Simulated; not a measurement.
Input

```yaml
crystal:
  lattice:
    - [14.0, 0.0, 0.0]
    - [0.0, 14.4, 0.0]
    - [0.0, 0.0, 14.8]
  atoms:
    - { symbol: Nb, position: [0.5, 0.5, 0.5], spin: 5.0 }
  symmetry: { detect: false, time_reversal: true }
hamiltonian:
  xc: lda
  pseudopotentials:
    kind: paw
    paw:
      Nb: "pseudopotentials/Nb.paw"
basis:
  ecutwfc: 420
  fft_grid_basis: typed
kpoints:
  mp_grid: { grid: [1, 1, 1], shift: [0, 0, 0] }
magnetization:
  spin_polarized: true
scf:
  occupations: { method: fermi_dirac, width: 0.01 }
```

Terminal output

```
Warning: the record states the generating functional pbe (its physics header spells it `PBE`), which answers neither for hamiltonian.xc's functional nor for the lda family's — results may be inconsistent (PPs are generated against a specific XC)
Engine: dft, x86_64-unknown-linux-gnu
Pseudopotentials: kind: paw
Pseudopotential: Nb, paw, valence charge 13, recommended cutoff 420 eV (normal) 
Functional definition: SPW92
  exchange = slater_x
  correlation = pw_c
Crystal: 1 atoms, lattice volume = 2983.680 Å³
Basis set: ecut = 420 eV, 58327 PW (Γ)
Bands: 13, of which v1, the nominal top of the filled ones, is band 7 counted from 1 (6 counted from 0)
Symmetry: 1 space group operations
k-points: 1
Non-local potential: Nb, projectors of the file, l = 0: 3, l = 1: 2, l = 2: 2, l = 3: 1
PAW form: soft (Blöchl's): semilocal exchange-correlation on the pseudo side does not see the compensation charge
PAW frozen core: Nb, regenerated for the run's functional, and the local potential with it (the file was generated under x = pbe(κ = 0.804, μ = 0.2195149727645171), c = pbe(β = 0.06672455060314922))
PAW one-centre angular grid: Nb, 590 points (default); XC on 64 Gauss nodes
Initial density: superposition of atomic densities (neutral atoms: chi_scale 0, normalization atom)
Starting moments: Σ|m| = 5 μB on 1 of 1 site
Initial wavefunctions: pseudopotential atomic-orbital guess
Functional: x = slater, c = lda
iter 1 solved again at ethr=3.18e-4 eV; its pass at ethr=3.10e-3 eV (dr2=4.13e-2 eV) is discarded
SCF iter   1: F=—  HF=-4434.090466 eV  |F-HF|=—  |Δ(HF+E_count)|=         —  Δρ=5.62e-4 (↑5.62e-4 ↓5.49e-4)  dr2=4.43e-2  dr2_m=3.22e-3  M=5.000 μB ∫|m|=5.001 μB  β_m=0.30  ethr=3.18e-4  ⟨swp⟩=1.0  Hψ=209  notcnv=0
Mixer restart at iter 1: flushing history
spin=Collinear: Resta preconditioning applied to the charge; magnetization (m = ρ↑ − ρ↓) channel mixes plain (no charge-response kernel on spin).
SCF iter   2: F=—  HF=-4434.089808 eV  |F-HF|=—  |Δ(HF+E_count)|=   6.57e-4  Δρ=3.45e-4 (↑3.45e-4 ↓3.39e-4)  dr2=8.91e-3  dr2_m=1.89e-3  M=5.000 μB ∫|m|=5.001 μB  β_m=0.42  ethr=3.18e-4  ⟨swp⟩=2.5  Hψ=45  notcnv=0
SCF iter   3: F=—  HF=-4434.116425 eV  |F-HF|=—  |Δ(HF+E_count)|=         —  Δρ=2.76e-3 (↑2.76e-3 ↓1.38e-4)  dr2=7.42e-2  dr2_m=5.23e-2  M=5.000 μB ∫|m|=5.001 μB  β_m=1.00  ethr=6.85e-5  ⟨swp⟩=2.5  Hψ=46  notcnv=0  κ⁻¹=1.0e0(r=1)
SCF iter   4: F=—  HF=-4434.102820 eV  |F-HF|=—  |Δ(HF+E_count)|=   1.36e-2  Δρ=8.69e-5 (↑7.50e-5 ↓8.69e-5)  dr2=1.62e-4  dr2_m=1.22e-4  M=5.000 μB ∫|m|=5.001 μB  β_m=0.42  ethr=3.85e-4  ⟨swp⟩=3.5  Hψ=56  notcnv=0
SCF iter   5: F=—  HF=-4434.103256 eV  |F-HF|=—  |Δ(HF+E_count)|=   4.35e-4  Δρ=5.41e-5 (↑4.70e-5 ↓5.41e-5)  dr2=4.62e-5  dr2_m=5.10e-5  M=5.000 μB ∫|m|=5.001 μB  β_m=0.71  ethr=1.25e-6  ⟨swp⟩=4.0  Hψ=77  notcnv=0
SCF iter   6: F=—  HF=-4434.103743 eV  |F-HF|=—  |Δ(HF+E_count)|=   4.88e-4  Δρ=8.58e-6 (↑8.58e-6 ↓2.47e-6)  dr2=2.39e-6  dr2_m=3.44e-7  M=5.000 μB ∫|m|=5.001 μB  β_m=0.61  ethr=3.56e-7  ⟨swp⟩=3.5  Hψ=62  notcnv=0  defer=3
...
iter 13 did not close the SCF: its close was put off for the readings that it lacked (scf_convergence_deferred on its scf_iter line)
SCF iter  13: F=-4434.103747 eV  HF=-4434.103747 eV  |F-HF|=2.28e-10  |Δ(HF+E_count)|=  5.55e-11  Δρ=1.91e-7 (↑1.91e-7 ↓3.40e-9)  dr2=6.85e-10  dr2_m=2.50e-10  M=5.000 μB ∫|m|=5.001 μB  β_m=0.97  ethr=1.00e-12  ⟨swp⟩=1.0  Hψ=62  notcnv=0
iter 14 did not close the SCF: its close was put off for the readings that it lacked (scf_convergence_deferred on its scf_iter line)
SCF iter  14: F=-4434.103747 eV  HF=-4434.103747 eV  |F-HF|=2.10e-10  |Δ(HF+E_count)|=  1.83e-10  Δρ=2.07e-7 (↑2.07e-7 ↓9.47e-9)  dr2=8.02e-10  dr2_m=2.96e-10  M=5.000 μB ∫|m|=5.001 μB  β_m=0.99  ethr=1.00e-12  ⟨swp⟩=1.0  Hψ=75  notcnv=0
iter 15 met the thresholds in force, and the SCF goes on: an eigenvalue changes by 3.10 meV, over its tolerance of 1.00 meV (output.eigenvalues, Limitations)
SCF iter  15: F=-4434.103747 eV  HF=-4434.103747 eV  |F-HF|=2.51e-10  |Δ(HF+E_count)|=  1.32e-10  Δρ=2.17e-7 (↑2.17e-7 ↓9.10e-9)  dr2=8.63e-10  dr2_m=3.26e-10  M=5.000 μB ∫|m|=5.001 μB  β_m=0.99  ethr=1.00e-12  ⟨swp⟩=1.0  Hψ=69  notcnv=0
iter 16 met the thresholds in force, and the SCF goes on: an eigenvalue changes by 2.41 meV, over its tolerance of 1.00 meV (output.eigenvalues, Limitations)
SCF iter  16: F=-4434.103747 eV  HF=-4434.103747 eV  |F-HF|=1.33e-9  |Δ(HF+E_count)|=  5.05e-10  Δρ=4.45e-7 (↑4.45e-7 ↓6.11e-9)  dr2=3.80e-9  dr2_m=1.35e-9  M=5.000 μB ∫|m|=5.001 μB  β_m=1.00  ethr=1.00e-12  ⟨swp⟩=1.0  Hψ=76  notcnv=0
Mixer restart at iter 16: flushing history
SCF iter  17: F=-4434.103747 eV  HF=-4434.103747 eV  |F-HF|=1.16e-10  |Δ(HF+E_count)|=  6.28e-11  Δρ=1.14e-7 (↑1.14e-7 ↓9.31e-9)  dr2=2.76e-10  dr2_m=8.43e-11  M=5.000 μB ∫|m|=5.001 μB  ethr=1.00e-12  ⟨swp⟩=1.0  Hψ=74  notcnv=0
SCF 1 converged in 17 iterations: F = -4434.103747 eV  dr2 = 2.76e-10
iteration 17: the least curvature of the free energy that was read at this close is 0.001 (0.090 in the run's own bands): near zero (its residual is 0.009), and the free energy falls along no way that was tried (none was if the reading's last walks met no value under 0.05)
smearing (spin ↑): bands 8 to 9 share 1.000 electrons (bands counted from 0; each is filled to between 0.5002 and 0.5002 of a full level; at each k-point the levels lie within 2.8e-7 eV, against a smearing width of 0.0100 eV). The entropy term TS of this state is 0.0139 eV
SCF converged after 17 iterations
Stability not told: the check came to no verdict; the value that it reports is -4.0e-5 (residual 2.2e-4): no lower mode is shown, and none is ruled out
an eigenvalue changed by more than its tolerance at an iteration that met the thresholds in force, so the SCF went on 2 times, its first undamped step at iteration 16: the last check found none over its tolerance
Magnetization: 5.0000 μB (9.0000 up, 4.0000 down)
Absolute magnetization: 5.0011 μB (∫|ρ↑−ρ↓|, with the PAW one-centre terms)
Spin contamination: 0.0004 ħ² per cell (⟨S²⟩ above its minimum at these occupations)
Per-site moments (μB) at R_I (Å): [(4.999846531669718, 5.775)]
Free energy (F): -4434.103747 eV
Harris-Foulkes:  -4434.103747 eV  (|F-HF|=1.16e-10)
Internal energy: -4434.089843 eV  (E = F + TS)
E sigma→0 (E₀):  -4434.096795 eV
Entropy (-TS):   -0.013904 eV (-13.904 meV/atom)
Fermi energy:    -3.601578 eV
--- Per-component energies (eV) ---
  E_band       = -337.868831
  E_kinetic    = 392.382307
  E_local      = -2624.218124  (includes V_loc(G=0)·N_el)
  E_nonlocal   = 132.583078
  E_hartree    = 1039.668077
  E_xc         = -167.571915
  E_vxc        = -204.048411  (∫ρ·V_xc dr)
  E_paw        = -2967.739647  (= ΣΔE_a)
  E_vpaw       = -113.904184  (= ΣTr[D̂ρ^β])
  E_aug_tail   = 0.000006  (compensation charges beyond the density's cutoff)
  E_ewald      = -239.619320
  E_core_change = 0.425694  (= ΣΔE_core)
  E_smearing   = -0.013904  (= −TS)
  E_closure    = 0.000000  (closes the sum)
  Σ components = -4434.103747   (vs F -4434.103747, Δ=0.00e0)
--- Band table (eV) ---
  k-point 0 ↑: bands = ["-58.6316", "-34.8832", "-34.8832", "-34.8832", "-4.5104", "-3.6905", "-3.6905", "-3.6905", "-3.6016", "-3.6016", "-1.3114", "-1.3105", "-1.3094"]
  k-point 0 ↓: bands = ["-56.8270", "-32.8591", "-32.8591", "-32.8591", "-2.6286", "-1.4254", "-1.4252", "-1.2356", "-1.2351", "-1.2350", "-0.2446", "-0.2386", "-0.2316"]
```

Command:

```sh
dft run input.yaml --threads 4 --pin off --max-ram 8192MiB --backend cpu --events-out ev --progress --plain --runs-dir out
```

On 4 threads of Intel(R) Xeon(R) Platinum 8375C CPU @ 2.90GHz (Ice Lake) (shared host) this took about 34 s of wall time and 120 s of CPU time, with 1.5 GiB at the peak.
